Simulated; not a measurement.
## Field gradients at the nuclei in GeS₂ at a changed volume

The cell is a COD entry, relaxed with PBE at fixed cell and then changed (volume scaled by 0.98, ions relaxed).

```cif
data_GeS2
_symmetry_space_group_name_H-M 'Fdd2'
_symmetry_Int_Tables_number 43
_cell_length_a 11.5817
_cell_length_b 22.1901
_cell_length_c 6.8140
_cell_angle_alpha 90.000
_cell_angle_beta 90.000
_cell_angle_gamma 90.000
loop_
_atom_site_label
_atom_site_type_symbol
_atom_site_symmetry_multiplicity
_atom_site_Wyckoff_symbol
_atom_site_fract_x
_atom_site_fract_y
_atom_site_fract_z
Ge1 Ge 8 a 0.0000 0.0000 0.9930
Ge3 Ge 16 b 0.6224 0.8606 0.5132
S7 S 16 b 0.5470 0.4243 0.7912
S11 S 16 b 0.6643 0.5178 0.1574
S15 S 16 b 0.5585 0.3719 0.3197
```

One atom of each set is listed; the run and its k-mesh use a cell of 18 atoms with edges of 11.61, 6.72, 12.52 Å.

Method: Kohn–Sham DFT, PBE, plane waves and PAW, scalar-relativistic, 420 eV cutoff, Γ-centred 6×6×6 k-points, Fermi–Dirac smearing 0.02 eV.

V_zz is the principal component of the electric field gradient with the largest magnitude, η = (V_xx − V_yy)/V_zz and C_Q = eQV_zz/h.

⁷³Ge: I = 9/2, Q = -196.0 mb; S-33: I = 3/2, Q = -69.40 mb. Nuclear quadrupole moments: year-2017 set (Pyykkö).

(1) Give the quadrupolar parameters of the distinct sites.

Answers

(1) 

```csv
site,atoms,first shell,"V_xx, V_yy, V_zz (10²¹ V/m²)",η,C_Q (MHz)
Ge1,2,4 S at 2.24 Å,"1.10, 1.13, -2.23",0.02,10.6
Ge3,4,4 S at 2.22–2.25 Å,"0.71, 0.97, -1.67",0.16,7.93
S7,4,"2 Ge at 2.24–2.25 Å, angle 99°","5.72, 13.08, -18.80",0.39,31.5
S11,4,"2 Ge at 2.22–2.24 Å, angle 99°","6.07, 14.15, -20.2",0.40,33.9
S15,4,"2 Ge at 2.22–2.23 Å, angle 100°","6.29, 12.87, -19.16",0.34,32.2
```

At S7, S11 and S15 V_zz stands upright on the plane of its two bonds (within 3°) in each case.

The database positions were far from equilibrium, so the relaxed structure may not be the compound's real one.

Cost: the run behind this (18 atoms in its input) took 98 s of wall time on 4 threads of Intel Xeon Platinum 8488C (Sapphire Rapids), with a peak memory of 2.5 GiB. Launch command: `dft run input.yaml --threads 4 --pin off --max-ram 8192MiB --backend cpu --events-out ev --progress --plain --runs-dir out`. The host was shared, so the time is rough. The program was a development build.
